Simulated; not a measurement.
H started on an O site next to H started in the widest void in monoclinic HfO2, 97 atoms, charge +1 (first site at 0.464, 0.419, 0.580 in fractions of the cell)

All numbers come from an electronic-structure code (PAW, plane waves, no spin–orbit coupling) at the single k point (¼, ¼, ¼) without its symmetry partners. The atoms were relaxed with PBEsol in a fixed cell; other functionals are single points on those atoms unless said otherwise. The valence top and gap of the host come from its small cell on a dense mesh, with the band extrema sought between the mesh points, lined up by the mean potential, PBEsol gap 3.97 eV, HSE06 gap 5.67 eV, r²SCAN gap 4.58 eV. The charge correction uses an assumed dielectric constant of 18.

Cell: a = 10.192 Å, b = 10.353 Å, c = 10.541 Å, α = 90.00°, β = 99.61°, γ = 90.00°.

Nearest atoms after relaxation, from the placed atom (for vacancies from the middle of the vacant sites): Hf at 2.09 Å, Hf at 2.16 Å, Hf at 2.20 Å, O at 2.44 Å, O at 2.47 Å, O at 2.66 Å, O at 2.71 Å, O at 2.74 Å.

Chemical potentials μ are those of reference phases of the elements at zero temperature by the same functional (the usual solids, diamond for C, grey Sn, and the molecules H2, N2, O2, F2, Cl2, Br2 and S8).

```
functional  E(defect) − E(host) − Σ nμ + q·E_VBM (eV)  monopole (eV)  alignment (eV)  formation energy at E_F = VBM (eV)  moment (μB)             wall time, shared host
    PBEsol                                       4.31           0.11           -0.06                                4.36          1.0  25 s on NVIDIA GB300 (relaxation)
     HSE06                                       3.64           0.11           -0.06                                3.69          1.0            2.8 min on NVIDIA GB300
    r²SCAN                                       4.48           0.11           -0.06                                4.53          1.0               17 s on NVIDIA GB300
```

HSE06 one-electron levels near the gap (the ten most localised at most), from the host's valence top, not corrected for the charge's images:

```tsv
level (eV)	spin	filling	atoms sharing it	element of the atom with most weight
-0.19	up	1.00	20.4	O
-0.14	down	1.00	20.6	O
-0.08	up	1.00	19.7	O
-0.08	down	1.00	20.6	O
1.42	up	1.00	4.7	H
4.37	down	0.00	4.8	H
5.86	up	0.00	41.0	spread
5.87	down	0.00	40.7	spread
5.96	up	0.00	62.8	spread
```

r²SCAN one-electron levels near the gap (the ten most localised at most), from the host's valence top, not corrected for the charge's images:

```tsv
level (eV)	spin	filling	atoms sharing it	element of the atom with most weight
-0.18	up	1.00	18.9	O
-0.15	down	1.00	19.1	O
-0.08	up	1.00	19.8	O
-0.08	down	1.00	20.3	O
1.26	up	1.00	4.9	H
3.42	down	0.00	5.2	H
4.76	down	0.00	41.3	spread
4.76	up	0.00	41.5	spread
4.85	up	0.00	59.9	spread
4.86	down	0.00	58.4	spread
```

All elements are taken at their own reference at once; growth conditions shift these energies, within the limits that competing phases set.

One k point and a cell of this size can leave errors of several tenths of an eV in such numbers.
